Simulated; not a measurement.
Method: DFT PBE, scalar-relativistic, plane waves, PAW. All cells share a 420 eV cutoff and Γ-centred k meshes spaced about 0.3 Å⁻¹ or finer (0.25 for metals, 2π included). No spin polarisation. Cell and atoms relax within the symmetry of the start, first on a coarse mesh.

One candidate of a structure search for Zn5Cd2Te was a cell proposed by chemical analogy (P-3m1), with a guessed size:

```
CELL_PARAMETERS angstrom
2.95000 0.00000 0.00000
-1.47500 2.55477 0.00000
0.00000 0.00000 19.80000
ATOMIC_POSITIONS crystal
Zn 0.66667 0.33333 0.61700
Zn 0.00000 0.00000 0.50000
Zn 0.33333 0.66667 0.38300
Zn 0.00000 0.00000 0.26500
Zn 0.00000 0.00000 0.73500
Cd 0.66667 0.33333 0.86200
Cd 0.33333 0.66667 0.13800
Te 0.00000 0.00000 0.00000
```

Question: Where does the relaxation end?

Answer: It goes from P-3m1 at 18.7 Å³/atom to P-3m1 at 20.1 Å³/atom. Conventional cell: a = 3.026 Å, c = 20.279 Å. Zn on a site of symmetry 3m is surrounded by 6 Zn at 2.68–2.70 Å and 6 Zn at 3.03 Å; Zn on a site of symmetry -3m has 6 Zn at 2.70 Å and 6 Zn at 3.03 Å; around Cd lie 6 Cd at 3.03 Å and 3 Zn at 3.04 Å; Te has 6 Te at 3.03 Å; 1 more site not described.

```yaml
crystal:
  lattice:
    - [3.02588, 0.00000, 0.00000]
    - [-1.51294, 2.62049, 0.00000]
    - [0.00000, 0.00000, 20.27886]
  atoms:
    - { symbol: Zn, position: [0.66667, 0.33333, 0.60154] }
    - { symbol: Zn, position: [0.00000, 0.00000, 0.50000] }
    - { symbol: Zn, position: [0.33333, 0.66667, 0.39846] }
    - { symbol: Zn, position: [0.00000, 0.00000, 0.29818] }
    - { symbol: Zn, position: [0.00000, 0.00000, 0.70181] }
    - { symbol: Cd, position: [0.66667, 0.33333, 0.82439] }
    - { symbol: Cd, position: [0.33333, 0.66667, 0.17561] }
    - { symbol: Te, position: [0.00000, 0.00000, 0.00000] }
```

Question: How far does this end lie above the lowest Zn5Cd2Te cell of the search, and what is that cell?

Answer: It lies 128 meV/atom above the lowest cell, which is no proven ground state. Space group P3 (No. 143), trigonal, a = 4.618 Å, c = 9.546 Å. Zn on a site of symmetry 1 has 6 Zn at 2.62–2.72 Å, 1 Zn at 2.90 Å and 2 Cd at 2.96–3.05 Å; Zn on a site of symmetry 3 has 3 Cd at 2.72 Å, 1 Te at 2.74 Å and 3 Zn at 2.76 Å; Cd on its first site has 6 Zn at 2.67–2.72 Å and 3 Zn at 3.05 Å; Te has 1 Zn at 2.74 Å and 3 Cd at 2.90 Å; 2 more sites not described. Counting Cd or Zn atoms around Te (for each partner element, those within 1.25 times its shortest distance or 1.15 times the sum of covalent radii, where it is the nearest in units of that sum or under 1.3; the shortest distance is added where it exceeds 1.18 times the sum of covalent radii), the guess's end has Te 6 from 4.0 Å and the lowest cell has Te 4. The guess's end holds Te–Te nets (shortest 3.03 Å); in the lowest cell the shortest Te–Te distance is 4.62 Å. The lowest cell has 22.0 Å³/atom and no gap on its mesh; the guess's end has none either.

These runs have no spin–orbit coupling, which can matter for Te. The guess's end is held by its symmetry and can be a saddle point. Some types were kept out of the candidates beforehand, so the set may lack a known form.

Timing: 3 of the runs behind this (PBE cell relaxation; inputs of 8 atoms) took 29 s to 9.3 min of wall time each, on one thread of Intel Xeon 6975P-C (Granite Rapids). Launch command: `dft run input.yaml --threads 1 --pin off --max-ram 2560MiB --backend cpu --events-out ev --progress --plain --runs-dir out`. The hosts were shared, and the program was a development build.
